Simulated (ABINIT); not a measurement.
# TiS (P-6m2) in ABINIT: single point with PBE+U

Aim: the single point of TiS with PBE+U.

All numbers are computed with ABINIT 10.8.3 (patched build); they aren't measurements. Logs are shortened: lines on timing, memory, paths and dates and some standing lists are left out, and cuts for length are marked. The log counts tension as positive stress, the text compression.

## 1. The structure

It takes space group P-6m2 (No. 187, hexagonal). Conventional cell: a = 3.609 Å, b = 3.609 Å, c = 3.522 Å, α = 90.00°, β = 90.00°, γ = 120.00°. Ti (site symmetry -6m2) is surrounded by 6 S at 2.73 Å. Around S (site symmetry -6m2) lie 6 Ti at 2.73 Å.

The cell comes from a database or a generator and needn't be the stable form of this composition.

## 2. Single point, PBE+U

Input file run.abi:

```
# Pseudopotentials
pp_dirpath "./"
pseudos "Ti.GGA_PBE-JTH.xml, S.GGA_PBE-JTH.xml"

# Structure
acell 3.60865777 3.6086577654 3.52187119 Angstrom
rprim
     1.0000000000     0.0000000000     0.0000000000
    -0.4999999992     0.8660254042     0.0000000000
     0.0000000000     0.0000000000     1.0000000000
ntypat 2
znucl 22 16
natom 2
typat 1 2
xcart
     0.0000000000     0.0000000000     0.0000000000
     1.8043288867     1.0417297667     1.7609355950 Angstrom

# Plane-wave basis
ecut 20.0
pawecutdg 40.0
pawxcdev 0

# k points
kptopt 1
ngkpt 6 6 5
nshiftk 1
shiftk 0.0 0.0 0.0

# Exchange and correlation
ixc 11

# Bands and occupations
nband 13
occopt 7
tsmear 0.05 eV

# DFT+U
usepawu 1
lpawu 2 -1
upawu 3.0 0.0 eV
jpawu 0.0 0.0 eV

# SCF cycle
nstep 100
tolvrs 1.0e-9

# Output
iomode 3
prtwf 0
prteig 0
prtebands 0
prtden 1
prtvha 1
prtvclmb 1
prtpot 1
```

Potentials or basis: JTH PAW PBE v2.0.

Command:

```sh
$ abinit run.abi > log 2>&1
```

run.abo:

```text
.Version 10.8.3 of ABINIT
 Symmetries : space group P-6 m 2 (#187); Bravais hP (primitive hexag.)
================================================================================
 Values of the parameters that define the memory need of the present run
     intxc =       0    ionmov =       0      iscf =      17    lmnmax =      18
     lnmax =       6     mgfft =      30  mpssoang =       3    mqgrid =    3001
     natom =       2  nloc_mem =       2    nspden =       1   nspinor =       1
    nsppol =       1      nsym =      12    n1xccc =       1    ntypat =       2
    occopt =       7   xclevel =       2
       mpw =        1160          nfft =       27000          nkpt =          21
 PAW method is used; the additional fine FFT grid is defined by:
   mgfftf=        40    nfftf =     64000
================================================================================
================================================================================

--------------------------------------------------------------------------------
------------- Echo of variables that govern the present computation ------------
--------------------------------------------------------------------------------
 -outvars: echo values of preprocessed input variables --------
            acell      6.8193748674E+00  6.8193748587E+00  6.6553719998E+00 Bohr
              amu      4.78800000E+01  3.20660000E+01
             ecut      2.00000000E+01 Hartree
              ixc          11
         kptrlatt        6    0    0      0    6    0      0    0    5
          kptrlen      3.32768600E+01
            lpawu           2      -1
            natom           2
            nband          13
            ngfft          30      30      30
          ngfftdg          40      40      40
             nkpt          21
            nstep         100
             nsym          12
           ntypat           2
           occopt           7
        pawecutdg      4.00000000E+01 Hartree
         pawxcdev           0
        prtebands           0
           prteig           0
           prtpot           1
         prtvclmb           1
           prtvha           1
            prtwf           0
            rprim      1.0000000000E+00  0.0000000000E+00  0.0000000000E+00
                      -4.9999999920E-01  8.6602540420E-01  0.0000000000E+00
                       0.0000000000E+00  0.0000000000E+00  1.0000000000E+00
          spgroup         187
           tolvrs      1.00000000E-09
           tsmear      1.83746611E-03 Hartree
            typat      1  2
            upawu      1.10247967E-01  0.00000000E+00 Hartree
          usepawu           1
           useylm           1
           xangst      0.0000000000E+00  0.0000000000E+00  0.0000000000E+00
                       1.8043288867E+00  1.0417297666E+00  1.7609355950E+00
            xcart      0.0000000000E+00  0.0000000000E+00  0.0000000000E+00
                       3.4096874370E+00  1.9685839561E+00  3.3276859999E+00
             xred      0.0000000000E+00  0.0000000000E+00  0.0000000000E+00
                       6.6666666667E-01  3.3333333333E-01  5.0000000000E-01
            znucl       22.00000   16.00000

================================================================================

 chkinp: Checking input parameters for consistency.

================================================================================
== DATASET  1 ==================================================================

--- !DatasetInfo
iteration_state: {dtset: 1, }
dimensions: {natom: 2, nkpt: 21, mband: 13, nsppol: 1, nspinor: 1, nspden: 1, mpw: 1160, }
cutoff_energies: {ecut:  20.0, pawecutdg:  40.0, }
electrons: {nelect:   1.80000000E+01, charge:   0.00000000E+00, occopt:   7.00000000E+00, tsmear:   1.83746611E-03, }
meta: {optdriver: 0, ionmov: 0, optcell: 0, iscf: 17, paral_kgb: 0, }
...

 Exchange-correlation functional for the present dataset will be:
  GGA: Perdew-Burke-Ernzerhof functional - ixc=11
  J.P.Perdew, K.Burke, M.Ernzerhof, PRL 77, 3865 (1996)

 Real(R)+Recip(G) space primitive vectors, cartesian coordinates (Bohr,Bohr^-1):
 R(1)=  6.8193749  0.0000000  0.0000000  G(1)=  0.1466410  0.0846632  0.0000000
 R(2)= -3.4096874  5.9057519  0.0000000  G(2)=  0.0000000  0.1693265  0.0000000
 R(3)=  0.0000000  0.0000000  6.6553720  G(3)=  0.0000000  0.0000000  0.1502546
 Unit cell volume ucvol=  2.6803536E+02 bohr^3
 Angles (23,13,12)=  9.00000000E+01  9.00000000E+01  1.20000000E+02 degrees

 Coarse grid specifications (used for wave-functions):

 getcut: wavevector=  0.0000  0.0000  0.0000  ngfft=  30  30  30
         ecut(hartree)=     20.000   => boxcut(ratio)=   2.18685

 Fine grid specifications (used for densities):

 getcut: wavevector=  0.0000  0.0000  0.0000  ngfft=  40  40  40
         ecut(hartree)=     40.000   => boxcut(ratio)=   2.06025

--- Pseudopotential description ------------------------------------------------
- pspini: atom type   1  psp file is ./Ti.GGA_PBE-JTH.xml
 Pseudopotential format is: paw10
 basis_size (lnmax)=  6 (lmn_size= 18), orbitals=   0   0   1   1   2   2
 Spheres core radius: rc_sph= 2.30802695
 Shapefunction is BESSEL type: shapef(r,l)=aa(1,l)*jl(q(1,l)*r)+aa(2,l)*jl(q(2,l)*r)
 Radius for shape functions =  2.01037111
 Compensation charge density is not taken into account in XC energy/potential

- pspini: atom type   2  psp file is ./S.GGA_PBE-JTH.xml
 Pseudopotential format is: paw10
 basis_size (lnmax)=  4 (lmn_size=  8), orbitals=   0   0   1   1
 Spheres core radius: rc_sph= 1.90380259
 Shapefunction is SIN type: shapef(r)=[sin(pi*r/rshp)/(pi*r/rshp)]**2
 Radius for shape functions =  1.40128485
 Compensation charge density is not taken into account in XC energy/potential

   5.17146472E+02                                ecore*ucvol(ha*bohr**3)
--------------------------------------------------------------------------------

 ******************************************
 DFT+U Method used: FLL
 ******************************************

================================================================================

--- !BeginCycle
iteration_state: {dtset: 1, }
solver: {iscf: 17, nstep: 100, nline: 4, wfoptalg: 10, }
tolerances: {tolvrs: 1.00E-09, }
...

     iter   Etot(hartree)      deltaE(h)  residm     nres2
 ETOT  1  -67.405893768784    -6.741E+01 4.518E+00 7.289E+00
 ETOT  2  -68.992875237914    -1.587E+00 1.446E-01 4.840E+00
 ETOT  3  -68.974385076499     1.849E-02 1.851E-01 9.610E-01
 ETOT  4  -68.975837008761    -1.452E-03 1.233E-02 1.262E-01
 ETOT  5  -68.976312197070    -4.752E-04 2.032E-02 2.893E-02
 ETOT  6  -68.976307480052     4.717E-06 3.963E-03 4.748E-03
 ETOT  7  -68.976300630260     6.850E-06 6.621E-03 1.258E-04
 ETOT  8  -68.976301509765    -8.795E-07 4.312E-03 6.375E-05
 ETOT  9  -68.976301320100     1.897E-07 9.399E-04 5.833E-06
 ETOT 10  -68.976301325307    -5.207E-09 1.949E-03 3.679E-07
 ETOT 11  -68.976301326403    -1.097E-09 3.080E-04 5.744E-09
 ETOT 12  -68.976301326514    -1.109E-10 1.025E-04 4.573E-10

 At SCF step   12       nres2   =  4.57E-10 < tolvrs=  1.00E-09 =>converged.

 Cartesian components of stress tensor (hartree/bohr^3)
  sigma(1 1)=  6.39302512E-04  sigma(3 2)=  0.00000000E+00
  sigma(2 2)=  6.39302525E-04  sigma(3 1)=  0.00000000E+00
  sigma(3 3)=  7.67592831E-04  sigma(2 1)= -1.30081778E-11

--- !ResultsGS
iteration_state: {dtset: 1, }
comment   : Summary of ground state results
lattice_vectors:
- [  6.8193749,   0.0000000,   0.0000000, ]
- [ -3.4096874,   5.9057519,   0.0000000, ]
- [  0.0000000,   0.0000000,   6.6553720, ]
lattice_lengths: [   6.81937,    6.81937,    6.65537, ]
lattice_angles: [ 90.000,  90.000, 120.000, ] # degrees, (23, 13, 12)
lattice_volume:   2.6803536E+02
convergence: {deltae: -1.109E-10, res2:  4.573E-10, residm:  1.025E-04, diffor: null, }
etotal    :  -6.89763013E+01
entropy   :   0.00000000E+00
fermie    :   2.59833686E-01
cartesian_stress_tensor: # hartree/bohr^3
- [  6.39302512E-04,  -1.30081778E-11,   0.00000000E+00, ]
- [ -1.30081778E-11,   6.39302525E-04,   0.00000000E+00, ]
- [  0.00000000E+00,   0.00000000E+00,   7.67592831E-04, ]
pressure_GPa:  -2.0067E+01
xred      :
- [  0.0000E+00,   0.0000E+00,   0.0000E+00, Ti]
- [  6.6667E-01,   3.3333E-01,   5.0000E-01,  S]
cartesian_forces: # hartree/bohr
- [  3.15881766E-27,  -2.51676704E-26,  -0.00000000E+00, ]
- [ -3.15881766E-27,   2.51676704E-26,  -0.00000000E+00, ]
force_length_stats: {min:   2.53651288E-26, max:   2.53651288E-26, mean:   2.53651288E-26, }
...

 Integrated electronic density in atomic spheres:
 ------------------------------------------------
 Atom  Sphere_radius  Integrated_density
    1        2.30803          9.85510902
    2        1.90380          3.53850335

 ---------- DFT+U DATA ---------------------------------------------------

 ====== For Atom     1, occupations for correlated orbitals. lpawu =   2

 == Occupation matrix for correlated orbitals:

 Up component only...
     0.19099    0.00000    0.00000    0.00000    0.00000
     0.00000    0.09217    0.00000    0.00000    0.00000
     0.00000    0.00000    0.24715    0.00000    0.00000
     0.00000    0.00000    0.00000    0.09217    0.00000
     0.00000    0.00000    0.00000    0.00000    0.19099

================================================================================

 ----iterations are completed or convergence reached----

 Mean square residual over all n,k,spin=   89.398E-08; max=  10.253E-05
 reduced coordinates (array xred) for    2 atoms
       0.000000000000      0.000000000000      0.000000000000
       0.666666666667      0.333333333333      0.500000000000
 rms dE/dt=  1.3542E-25; max dE/dt=  5.1699E-26; dE/dt below (all hartree)
    1       0.000000000000     -0.000000000000      0.000000000000
    2       0.000000000000     -0.000000000000      0.000000000000

 cartesian coordinates (angstrom) at end:
    1      0.00000000000000     0.00000000000000     0.00000000000000
    2      1.80432888672898     1.04172976663333     1.76093559500000

 cartesian forces (hartree/bohr) at end:
    1      0.00000000000000    -0.00000000000000    -0.00000000000000
    2     -0.00000000000000     0.00000000000000    -0.00000000000000
 frms,max,avg= 1.4644564E-26 2.5167670E-26   0.000E+00  0.000E+00  0.000E+00 h/b

 cartesian forces (eV/Angstrom) at end:
    1      0.00000000000000    -0.00000000000000    -0.00000000000000
    2     -0.00000000000000     0.00000000000000    -0.00000000000000
 frms,max,avg= 7.5305376E-25 1.2941736E-24   0.000E+00  0.000E+00  0.000E+00 e/A
 length scales=  6.819374867429  6.819374858736  6.655371999825 bohr
              =  3.608657770000  3.608657765400  3.521871190000 angstroms
 Fermi (or HOMO) energy (hartree) =   0.25983   Average Vxc (hartree)=  -0.37659
 Eigenvalues (hartree) for nkpt=  21  k points:
 kpt#   1, nband= 13, wtk=  0.00556, kpt=  0.0000  0.0000  0.0000 (reduced coord)
  -1.90318   -1.02989   -1.02594   -1.02594   -0.27442    0.14939    0.14939    0.15269
   0.19889    0.29685    0.29695    0.30608    0.31241
      occupation numbers for kpt#   1
   2.00000    2.00000    2.00000    2.00000    2.00000    2.00000    2.00000    2.00000
   2.00000    0.00000    0.00000    0.00000    0.00000
 prteigrs : prtvol=0 or 1, do not print more k-points.

--- !EnergyTerms
iteration_state     : {dtset: 1, }
comment             : Components of total free energy in Hartree
kinetic             :  1.19127184973479E+01
hartree             :  1.52282088027340E+01
xc                  : -6.83033145504865E+00
Ewald energy        : -4.78383407343108E+01
psp_core            :  1.92939642886703E+00
local_psp           : -4.52803805839985E+01
PAW spherical_terms :  1.90242389096060E+00
internal            : -6.89763051534484E+01
'-kT*entropy'       : -4.06540971545122E-07
total_energy        : -6.89763055599893E+01
total_energy_eV     : -1.87694089241368E+03
...

--- !EnergyTermsDC
iteration_state     : {dtset: 1, }
comment             : '"Double-counting" decomposition of free energy'
band_energy         : -9.39877519099217E+00
Ewald energy        : -4.78383407343108E+01
psp_core            :  1.92939642886703E+00
xc_dc               : -1.47859573750999E+01
PAW spherical_terms :  1.11737595156274E+00
internal            : -6.89763009199730E+01
'-kT*entropy'       : -4.06540971545122E-07
total_energy_dc     : -6.89763013265140E+01
total_energy_dc_eV  : -1.87694077721494E+03
...

--- !EnergyTermsWithPAWCore
iteration_state     : {dtset: 1, }
comment             : 'Components of total free energy, including PAW core contributions'
Total energy        : -1.25300899817127E+03
Total energy DC     : -1.25300899393780E+03
Total energy (eV)   : -3.40961118189283E+04
Total energy DC (eV): -3.40961117037295E+04
...

 Cartesian components of stress tensor (hartree/bohr^3)
  sigma(1 1)=  6.39302512E-04  sigma(3 2)=  0.00000000E+00
  sigma(2 2)=  6.39302525E-04  sigma(3 1)=  0.00000000E+00
  sigma(3 3)=  7.67592831E-04  sigma(2 1)= -1.30081778E-11

-Cartesian components of stress tensor (GPa)         [Pressure= -2.0067E+01 GPa]
- sigma(1 1)=  1.88089293E+01  sigma(3 2)=  0.00000000E+00
- sigma(2 2)=  1.88089297E+01  sigma(3 1)=  0.00000000E+00
- sigma(3 3)=  2.25833608E+01  sigma(2 1)= -3.82713805E-07

== END DATASET(S) ==============================================================
================================================================================

 -outvars: echo values of variables after computation  --------
            acell      6.8193748674E+00  6.8193748587E+00  6.6553719998E+00 Bohr
           etotal     -6.8976301327E+01
            fcart      3.1588176635E-27 -2.5167670376E-26 -0.0000000000E+00
                      -3.1588176635E-27  2.5167670376E-26 -0.0000000000E+00
            rprim      1.0000000000E+00  0.0000000000E+00  0.0000000000E+00
                      -4.9999999920E-01  8.6602540420E-01  0.0000000000E+00
                       0.0000000000E+00  0.0000000000E+00  1.0000000000E+00
           strten      6.3930251226E-04  6.3930252472E-04  7.6759283059E-04
                       0.0000000000E+00  0.0000000000E+00 -1.3008177848E-11
           xangst      0.0000000000E+00  0.0000000000E+00  0.0000000000E+00
                       1.8043288867E+00  1.0417297666E+00  1.7609355950E+00
             xred      0.0000000000E+00  0.0000000000E+00  0.0000000000E+00
                       6.6666666667E-01  3.3333333333E-01  5.0000000000E-01
 Calculation completed.
```

It took 14 s on 1 thread of Arm Neoverse V1, shared host; peak memory 0.11 GiB.

Results:

* Free energy: -1876.9408 eV
* Pressure: -20.1 GPa
* Band gap on the k mesh: none (metal or under the smearing width)
* Valence electrons inside the program's atomic spheres: Ti 9.86; S 3.54

Stress tensor (GPa, compression positive):
```
-18.81   0.00   0.00
  0.00 -18.81   0.00
  0.00   0.00 -22.58
```

Eigenvalues of the final occupation matrices:
```
  site  spin  trace               eigenvalues
atom 1     1   0.81  0.09 0.09 0.19 0.19 0.25
```

Caveat: U without spin polarisation on a metal has little footing.
